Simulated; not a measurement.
# AgAlS2: the cell at several levels of theory

One table from this session's results is given with a row withheld; the runs are named, their logs left out.

Program: an electronic-structure code. PAW datasets, plane waves, zero pressure. No spin polarisation. The prototype was imposed, so other structures may be more stable.

### The system as given

This is the cell as the run starts from it, not yet at rest; its lengths are not the crystal's.

Space group P3m1 (No. 156), trigonal; a = 3.767 Å, c = 6.152 Å in the conventional setting, 18.91 Å³ an atom. Near Ag stand 4 S at 2.31 Å; near Al stand 4 S at 2.31 Å; near S stand 3 Al at 2.31 Å and 1 Ag at 2.31 Å; near S stand 3 Ag at 2.31 Å and 1 Al at 2.31 Å.

As a file:

```xyz
4
Lattice="3.7675 0.0000 0.0000 -1.8837 3.2627 0.0000 0.0000 0.0000 6.1523" Properties=species:S:1:pos:R:3 pbc="T T T"
Ag    0.0000    2.1752    0.0000
Al    1.8837    1.0876    3.0761
S     0.0000    2.1752    2.3071
S     1.8837    1.0876    5.3833
```

Set-up of the first run:

Contents of input.yaml:

```yaml
crystal:
  lattice:
    - [3.7674785237, 0.0, 0.0]
    - [-1.8837392619, 3.2627321098, 0.0]
    - [0.0, 0.0, 6.1522924292]
  atoms:
    - { symbol: Ag, position: [0.3333333333, 0.6666666667, 0.0] }
    - { symbol: Al, position: [0.6666666667, 0.3333333333, 0.5] }
    - { symbol: S, position: [0.3333333333, 0.6666666667, 0.375] }
    - { symbol: S, position: [0.6666666667, 0.3333333333, 0.875] }
kpoints:
  mp_grid: { grid: [12, 12, 4] }
hamiltonian:
  xc: pbe
scf:
  occupations: { method: fermi_dirac, width: 0.02 }
relax:
  f_tol: 0.005
  cell: {}
```

Launch:

```
$ dft run input.yaml --threads 2 --pin off --max-ram 2211MiB --backend cpu --events-out ev --progress --plain --runs-dir out
```

Among the steps run: PBE: cell and atoms; Relaxation with r2SCAN; Relaxation with PBEsol; Relaxation with LDA; Relaxing with HSE06.

One of the session's tables, all rows but one given; the rest of the session is left out.

| level | a (Å) | c (Å) | volume (Å³/atom) |
| --- | --- | --- | --- |
| PBE | 3.864 | 6.775 | 21.899 |
| r2SCAN | 3.812 | 6.780 | 21.334 |
| PBEsol | 3.808 | 6.653 | 20.887 |
| LDA | ? | ? | ? |
| HSE06 | 3.833 | 6.777 | 21.560 |

Q: Estimate the row for LDA from the others.

The run gave: a (Å): 3.776; c (Å): 6.568; volume (Å³/atom): 20.275. In the column «a (Å)» it is the lowest.

In words: From the start to the first minimum the volume moved by +15.8 %. The volume runs from LDA (least) to PBE (most), a spread of 8.0 %, or 2.6 % in length if all axes shared it alike. The meshes differ: PBE 12×12×4, r2SCAN 12×12×4, PBEsol 12×12×4, LDA 12×12×4, HSE06 6×6×2.

Wall times with 4 atoms in the input: LDA relaxation, 45 s; PBEsol relaxation, 47 s; PBE relaxation, 88 s; r2SCAN relaxation, 2.6 min; HSE06 relaxation, 4.5 min. They ran on 2 threads of Arm Neoverse N1. Each time covers all that its run computed. The hosts were shared, and the program was a development build.
